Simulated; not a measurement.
Level of theory: DFT PBE, scalar-relativistic, plane waves, PAW. Cutoff 420 eV, Γ-centred meshes of about 0.25 Å⁻¹ or finer for metals and 0.3 Å⁻¹ for insulators (2π included), Gaussian smearing. Collinear spin where magnetic atoms keep a moment.

Temperature and zero-point effects are left out.

Compare these two cells of Mn₃B₂P, each relaxed at this level.

1. (ferromagnetic moments up to 1.0 μB)

```
Mn B P
1.0
     3.53033    0.00000    0.00000
    -1.76516    3.05736    0.00000
     0.00000    0.00000    5.27960
Mn B P
3 2 1
Cartesian
  0.0000 2.0382 3.6435
  1.7652 1.0191 1.6361
  0.0000 0.0000 0.0000
  0.0000 2.0382 0.4083
  1.7652 1.0191 4.8713
  0.0000 0.0000 2.6398
```

2. (ferromagnetic moments up to 2.2 μB)

```
Mn B P
1.0
     3.12662    0.00000    0.00000
     0.00000    3.12662    0.00000
     0.00000    0.00000    5.86340
Mn B P
3 2 1
Cartesian
  0.0000 1.5633 2.1357
  1.5633 0.0000 3.7277
  1.5633 1.5633 0.0000
  0.0000 1.5633 4.2445
  1.5633 0.0000 1.6189
  0.0000 0.0000 0.0000
```

Question: Which would you expect to be lower, and how large is the difference?

Answer: They are level within the accuracy (2 meV/atom apart, with cell 2 the lower in these runs). Cell 1 has space group P-3m1 (No. 164), 9.5 Å³/atom and no gap on its mesh; cell 2 has space group P-4m2 (No. 115), 9.6 Å³/atom and no gap. Counting B or P atoms around Mn (for each partner element, those within 1.25 times its shortest distance or 1.15 times the sum of covalent radii, where it is the nearest in units of that sum or under 1.3; a plus sign parts groups by distance over the sum of covalent radii; a slash parts the counts of unlike sites), cell 1 has Mn 4+3/6+2 and cell 2 has Mn 7/8. In cell 1, around Mn on a site of symmetry 3m lie 1 B at 2.04 Å, 3 P at 2.27 Å, 3 B at 2.38 Å and 3 Mn at 2.61 Å; around B lie 4 Mn at 2.04–2.08 Å, 3 B at 2.20 Å and 3 Mn at 2.38 Å; P is surrounded by 6 Mn at 2.27 Å and 2 Mn at 2.64 Å; 1 more site not described. In cell 2, Mn on a site of symmetry 2mm has 1 B at 2.11 Å, 4 B at 2.27 Å, 2 P at 2.65 Å and 6 Mn at 2.65–2.72 Å; B has 1 Mn at 2.11 Å, 2 P at 2.25 Å and 6 Mn at 2.25–2.27 Å; P has 4 Mn at 2.21 Å, 4 B at 2.25 Å and 4 Mn at 2.65 Å; 1 more site not described. Both come from trial cells of a structure search, whose lowest cell (P-3m1, 10.1 Å³/atom) lies 36 meV/atom below the lower of the two.

For metals, differences of a few meV/atom aren't resolved. Another magnetic order may lie lower. Cells relaxed within their symmetry can be saddle points. Some types were kept out of the candidates beforehand, so the set may lack a known form.

Cost: 3 of the runs behind this (PBE cell relaxation; inputs of 6 to 12 atoms) took 3.1 to 8.2 min of wall time each, on one thread of Arm Neoverse V1. Launch command: `dft run input.yaml --threads 1 --pin off --max-ram 2560MiB --backend cpu --events-out ev --progress --plain --runs-dir out`. The hosts were shared, so the times are rough. The program was a development build.
